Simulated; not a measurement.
The calculation used an electronic-structure code, DFT PBE, scalar-relativistic, plane waves, PAW. All cells share a 420 eV cutoff and Γ-centred k meshes spaced about 0.3 Å⁻¹ or finer (0.25 for metals, 2π included). No spin polarisation in the final relaxations.

Each of these unrelaxed guesses is relaxed in cell and atoms within its symmetry. A guess keeps its type if space group and coordination stay and the shape of the cell changes little (axis ratios within about 15 %, angles within 6°); the volume may change.

1. BiO

```cif
data_structure
_symmetry_space_group_name_H-M 'P4/mmm'
_symmetry_Int_Tables_number 123
_cell_length_a 3.5998
_cell_length_b 3.5998
_cell_length_c 3.4569
_cell_angle_alpha 90.000
_cell_angle_beta 90.000
_cell_angle_gamma 90.000
_cell_volume 44.80
loop_
_atom_site_label
_atom_site_type_symbol
_atom_site_symmetry_multiplicity
_atom_site_Wyckoff_symbol
_atom_site_fract_x
_atom_site_fract_y
_atom_site_fract_z
_atom_site_occupancy
Bi1 Bi 1 a 0.00000 0.00000 0.00000 1
O1 O 1 c 0.50000 0.50000 0.00000 1
```

2. Sn2TeO3

```cif
data_structure
_symmetry_space_group_name_H-M 'Amm2'
_symmetry_Int_Tables_number 38
_cell_length_a 3.5700
_cell_length_b 7.9200
_cell_length_c 7.9200
_cell_angle_alpha 90.000
_cell_angle_beta 90.000
_cell_angle_gamma 90.000
_cell_volume 223.93
loop_
_atom_site_label
_atom_site_type_symbol
_atom_site_symmetry_multiplicity
_atom_site_Wyckoff_symbol
_atom_site_fract_x
_atom_site_fract_y
_atom_site_fract_z
_atom_site_occupancy
Sn1 Sn 2 a 0.00000 0.00000 0.00000 1
Sn2 Sn 2 b 0.50000 0.00000 0.50000 1
Te1 Te 2 a 0.00000 0.00000 0.67500 1
O1 O 4 e 0.50000 0.69500 0.50000 1
O2 O 2 a 0.00000 0.00000 0.30500 1
```

3. Sn5H

```cif
data_structure
_symmetry_space_group_name_H-M 'R-3m:H'
_symmetry_Int_Tables_number 166
_cell_length_a 6.0844
_cell_length_b 6.0844
_cell_length_c 16.5715
_cell_angle_alpha 90.000
_cell_angle_beta 90.000
_cell_angle_gamma 120.000
_cell_volume 531.29
loop_
_atom_site_label
_atom_site_type_symbol
_atom_site_symmetry_multiplicity
_atom_site_Wyckoff_symbol
_atom_site_fract_x
_atom_site_fract_y
_atom_site_fract_z
_atom_site_occupancy
Sn1 Sn 3 a 0.00000 0.00000 0.00000 1
Sn2 Sn 6 c 0.00000 0.00000 0.86515 1
Sn3 Sn 6 c 0.00000 0.00000 0.70555 1
H1 H 3 b 0.66667 0.33333 0.83333 1
```

4. SrTa2O5

```cif
data_structure
_symmetry_space_group_name_H-M 'P4/mmm'
_symmetry_Int_Tables_number 123
_cell_length_a 4.0000
_cell_length_b 4.0000
_cell_length_c 6.6000
_cell_angle_alpha 90.000
_cell_angle_beta 90.000
_cell_angle_gamma 90.000
_cell_volume 105.60
loop_
_atom_site_label
_atom_site_type_symbol
_atom_site_symmetry_multiplicity
_atom_site_Wyckoff_symbol
_atom_site_fract_x
_atom_site_fract_y
_atom_site_fract_z
_atom_site_occupancy
Sr1 Sr 1 a 0.00000 0.00000 0.00000 1
Ta1 Ta 2 h 0.50000 0.50000 0.70400 1
O1 O 1 c 0.50000 0.50000 0.00000 1
O2 O 4 i 0.00000 0.50000 0.71500 1
```

Question: Which guesses survive the relaxation?

Answer: Guesses 1 and 4 keep their type.

```csv
guess,kept,start group,end group,V start (Å³/atom),V end,"b/a and c/a, end over start",nearest neighbours start,nearest neighbours end
1,yes,P4/mmm,P4/mmm,22.4,19.9,"1.00, 1.02","Bi 4, O 4","Bi 4, O 4"
2,no,Amm2,Amm2,18.7,17.6,"0.98, 1.27","O 3, Sn 6, Te 3","O 3, Sn 4/5, Te 9"
3,no,R-3m,R-3m,29.5,24.1,"1.00, 1.14","H 8, Sn 1/2","H 2, Sn 1/8"
4,yes,P4/mmm,P4/mmm,13.2,14.3,"1.00, 1.12","O 2, Sr 12, Ta 5","O 2, Sr 12, Ta 5"
```

Neighbours count within 15 % of an atom's shortest distance; end groups are read at 0.02 Å (0.05 Å in metals).

These runs have no spin–orbit coupling, which can matter for Bi, Ta and Te. In BiO P4/mmm an odd number of electrons in the primitive cell allows no gap without spin; a larger cell or a magnetic state could open one. A magnetic state wasn't ruled out in cells without spin, among them Sn5H R-3m. Cells relaxed within their symmetry can be saddle points.

In counts of neighbours, a slash parts the counts of unlike sites.

Time and hardware: 8 of the runs behind this (PBE cell relaxation; inputs of 2 to 8 atoms) took 6.6 s to 5.1 min of wall time each (median 39 s), on one thread of Arm Neoverse V1 or Arm Neoverse V2. Launch command: `dft run input.yaml --threads 1 --pin off --max-ram 2560MiB --backend cpu --events-out ev --progress --plain --runs-dir out`. The hosts were shared, so the times are rough. The program was a development build.
